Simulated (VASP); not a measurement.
# Al₂O₃: layer in an electric field

Al₂O₃, sheet, 5 atoms in the cell. PBE; PAW potentials Al, O (PBE set).

Vacuum (Å): 24; k-point spacing in the plane (1/Å): 0.16; In-plane mesh in multiples of three: yes; Starting cell: layer relaxed first with the same functional; Layers: 1; Field step (eV/Å): 0.05.

## Input

INCAR.step1:
```
PREC = Accurate
ENCUT = 725
EDIFF = 1E-8
ISMEAR = 0
SIGMA = 0.02
LREAL = False
LASPH = True
ALGO = Normal
NELM = 150
LWAVE = False
LCHARG = False
GGA = PE
KPAR = 4
LDIPOL = True
IDIPOL = 3
DIPOL = 0.5 0.5 0.5
AMIN = 0.01
EFIELD = -0.05
```

INCAR.step2, as INCAR.step1 but for:
```
- EFIELD = -0.05
```

INCAR.step3 changes the same tag again: EFIELD = 0.05.

KPOINTS:
```
Automatic mesh
0
Gamma
  18 18 1
  0 0 0
```

POSCAR:
```
Al2O3
1.0
    3.0135365826      0.0000000000      0.0000000000
   -1.5067682913      2.6097992358      0.0000000000
    0.0000000000      0.0000000000     28.5445511098
Al O
2 3
Direct
    0.0000000000      0.0000000000      0.5588352046
    0.0000000000      0.0000000000      0.4411647810
    0.0000000000      0.0000000000      0.4999999928
    0.3333333333      0.6666666667      0.5796045293
    0.6666666667      0.3333333333      0.4203954707
```

Commands (each step's output is kept before the next begins):
```
cat potpaw_PBE.64/Al/POTCAR potpaw_PBE.64/O/POTCAR > POTCAR
cp INCAR.step1 INCAR
mpirun -np 4 vasp_std > vasp.out
rm WAVECAR CHG
cp INCAR.step2 INCAR
mpirun -np 4 vasp_std > vasp.out
rm WAVECAR CHG
cp INCAR.step3 INCAR
mpirun -np 4 vasp_std > vasp.out
```

## Result

- Polarisability along the normal (Å³ per cell): 2.99
- 4 pi alpha over area (Å): 4.78

Field series:

| EFIELD (eV/Å) | dipole along z (e Å, as printed) | gap on the mesh (eV) |
|---|---|---|
| -0.050 | -0.0104 | 2.634 |
| 0.000 | 0.0000 | 2.636 |
| 0.050 | 0.0104 | 2.634 |

Limits: The ions are held, so this is the electronic part of the response.

VASP 6.6.1 took 394 s on 4 cores (Intel Xeon 6975P-C (Granite Rapids)), a shared host.
